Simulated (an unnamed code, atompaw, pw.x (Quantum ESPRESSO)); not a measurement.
**Equation-of-state test of one PAW (atompaw) potential (boron)**

atompaw 4.2.0.5 input, output lines left out:

```
B 5
GGA-PBE scalarrelativistic loggrid 1500 logderivrange -3 5 201
2 2 0 0 0 0
2 0 1.75
2 1 1.25
0 0 0
c
v
v
1
3.00 2.70 2.75 2.30
y
0.15
n
y
0.15
n
custom rrkj gramschmidtortho gaussian
2 0 vpsmatchnc
3.00
3.00
3.00
3.00
```

Atomic tests: cutoffs needed: 6 Ry and 8 Ry (the cutoffs (Ry, on a coarse ladder) from which the occupation-weighted sum of valence levels, in a spherical-Bessel basis at the reference potential, stays within 10 and 1 mRy of its value at 400 Ry); ghost test: no extra level below or beside the all-electron valence levels (s, p, d, f tested) (spherical-Bessel basis up to 400 Ry, 20 bohr box); lowest eigenvalue of the overlap operator: 0.08 (s channel).

Crystal test: bcc B in pw.x 7.5, no spin, 18³ k-points, Fermi–Dirac smearing 0.01 Ry, cutoffs 40/400 Ry. The reference is all-electron LAPW (unnamed code) with the same functional, mesh and smearing; V0 and B0 come from Birch–Murnaghan fits to the pressures at five volumes. Errors are pseudo minus all-electron; Δ is the rms difference of the E(V) curves that follow from these fits, minima aligned, over ±6 % about the mean V0. Mesh and smearing are coarse, so the numbers serve the comparison and aren't converged zero-temperature values; the lattice is a test structure that the element need not adopt.

All-electron: a0 = 2.308 Å (V0 = 6.15 Å³/atom), B0 = 225.7 GPa.

Q: How far does the potential miss the all-electron equation of state?

A: mean pressure error (GPa): +80.24. The pressure does not cross zero within the volumes sampled, so no fit is given. The largest radius (3.00 bohr) exceeds half the bond length (1.89 bohr), so the spheres overlap, which is one possible source of error among others. This is a poor potential for the solid.

```csv
V (Å³/atom),P all-electron (GPa),P pseudo (GPa)
5.869,11.78,104.95
6.024,4.93,91.44
6.178,-1.02,79.00
6.332,-6.17,67.58
6.487,-10.61,57.14
```

Q: At the middle volume, how do free energy and pressure move when the wave cutoff is lowered (ecutrho held at 400 Ry)?

A:

```
cutoff (Ry)  shift of F (meV/atom)  shift of P (GPa)
         18                   +8.4             -0.42
         24                   +0.7             -0.11
         32                   +0.2             -0.02
```

The run at the middle volume (195 k-points, 15 iterations) took about 3.1 s on one core of a shared host (AMD EPYC 9R45 96-Core Processor, 96 threads, 376 GiB, load 35).
